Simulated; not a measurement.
# What DFT gives for YNi$_{2}$P$_{2}$

```yaml
crystal:
  lattice:
    - [0.00000, 3.89912, 0.00000]
    - [3.89912, 0.00000, 0.00000]
    - [1.94956, 1.94956, -4.68776]
  atoms:
    - { symbol: P, position: [0.37480, 0.37480, 0.25040] }
    - { symbol: P, position: [0.62520, 0.62520, 0.74960] }
    - { symbol: Ni, position: [0.75000, 0.25000, 0.50000] }
    - { symbol: Ni, position: [0.25000, 0.75000, 0.50000] }
    - { symbol: Y, position: [0.00000, 0.00000, 0.00000] }
```

The numbers come from plane-wave PAW DFT: PBE, with U = 2.59 eV and J = 0.57 eV on Ni d (all-electron-ortho-atomic projectors), collinear spin, 420 eV, 6×6×6 Γ-centred k points, fermi-dirac occupations (width 0.1 eV). Nothing was relaxed.

The state carries no moments; the state need not be the lowest.

At the Fermi level: It is a metal, with about 1.7 states/eV a cell as the mean within 0.25 eV of the Fermi level, mostly Ni d (44 %), P p (26 %) and Y d (22 %).
Stress: The pressure is -0.7 GPa (compression positive), so with the atoms held at these fractions the cell would first shrink.
Charges: Bader charges in e: Y +1.68, Ni -0.11, P -0.73. In the mean Y gives up most and P takes most.
Forces: The largest is on P2 (and as large on other atoms): 0.20 eV/Å, components (0.00, 0.00, -0.20). It makes 121° with the line to a nearest neighbour, Ni3 at 2.27 Å.

Origin: a known structure type with other elements, at an estimated volume, so it need not be a known compound.

Timing: the run behind this (5 atoms in its input) took 3.7 min (wall time) on one thread (processor not recorded). The program was a development build.
